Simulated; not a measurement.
Ba2HfTiO6 on the sites of tetragonal BaTiO3 (relaxed group Pmm2), relaxed with r2SCAN. It is orthorhombic, Pmm2 (No. 25); conventional cell a = 4.099 Å, b = 8.112 Å, c = 4.158 Å, 13.83 Å³ an atom. Ba is surrounded by 12 O at 2.82–2.98 Å; Ti is surrounded by 6 O at 1.82–2.34 Å; O is surrounded by 2 Ti at 2.06 Å and 4 Ba at 2.82–2.90 Å; O is surrounded by 1 Ti at 1.96 Å and 1 Hf at 2.11 Å and 4 Ba at 2.86–2.98 Å; O is surrounded by 2 Ti at 1.82–2.34 Å and 4 Ba at 2.84 Å; Hf is surrounded by 6 O at 2.05–2.11 Å; O is surrounded by 2 Hf at 2.05 Å and 4 Ba at 2.92–2.98 Å; O is surrounded by 2 Hf at 2.07–2.09 Å and 4 Ba at 2.93 Å.

3 runs of a plane-wave code on this cell differ in the functional (and in the settings that go with it). Levels are in eV from each run's valence top; v1 is the last filled band, c1 the first empty one.

Run A, mean stress +3.3 GPa (compression positive):
```tsv
point	v2	v1	c1	c2
Γ	-0.35	-0.27	2.49	2.50
X	-0.73	-0.03	3.00	3.59
S	-0.68	-0.26	3.32	3.59
Y	-0.45	-0.43	2.49	3.01
Z	-0.53	-0.24	2.65	3.64
U	-0.17	0.00	3.85	3.99
```

Run B, mean stress 0.0 GPa (compression positive):
```tsv
point	v2	v1	c1	c2
Γ	-0.36	-0.29	2.84	2.89
X	-0.77	-0.03	3.38	3.93
S	-0.69	-0.26	3.67	3.93
Y	-0.48	-0.47	2.84	3.36
Z	-0.55	-0.25	3.03	3.98
U	-0.18	0.00	4.20	4.34
```

Run C, mean stress -1.1 GPa (compression positive):
```tsv
point	v2	v1	c1	c2
Γ	-0.38	-0.31	3.96	4.00
X	-0.83	-0.03	4.52	5.20
S	-0.72	-0.28	4.86	5.20
Y	-0.53	-0.53	3.95	4.54
Z	-0.59	-0.25	4.18	5.27
U	-0.17	0.00	5.52	5.63
```

Task: Match the runs to PBE, r2SCAN, HSE06.

Result: A is PBE, B is r2SCAN, C is HSE06. In order of the gap: PBE 2.48, r2SCAN 2.84, HSE06 3.95 eV. The stress vanishes for r2SCAN, which relaxed the cell.

Note: simulated data, non-magnetic, for a generated structure that need not be the stable one.

Spin-orbit coupling is left out, which matters wherever the heavy atoms make up the band edges.

The program warns that its thresholds are loose for a hybrid's stress.

The meshes of the hybrids are coarse, so their gaps aren't converged to the digits shown.

Wall time of the runs with 10 atoms in the input: PBE band structure, 34 s on 2 threads; r2SCAN single point, 39 s on 2 threads; HSE06 single point, 89 s on one NVIDIA H100 GPU, with 2 threads; r2SCAN relaxation, 3.2 min on 2 threads; PBE relaxation, 3.3 min on 2 threads. They ran on 2 threads of AMD EPYC 7R13 (Zen 3), plus one NVIDIA H100 GPU for one of the runs. Launch command of the longest: `dft run input.yaml --threads 2 --pin off --max-ram 29491MiB --backend cpu --events-out ev --progress --plain --runs-dir out`. The times give a sense of scale, and aren't a controlled comparison. The hosts were shared, and the program was a development build.
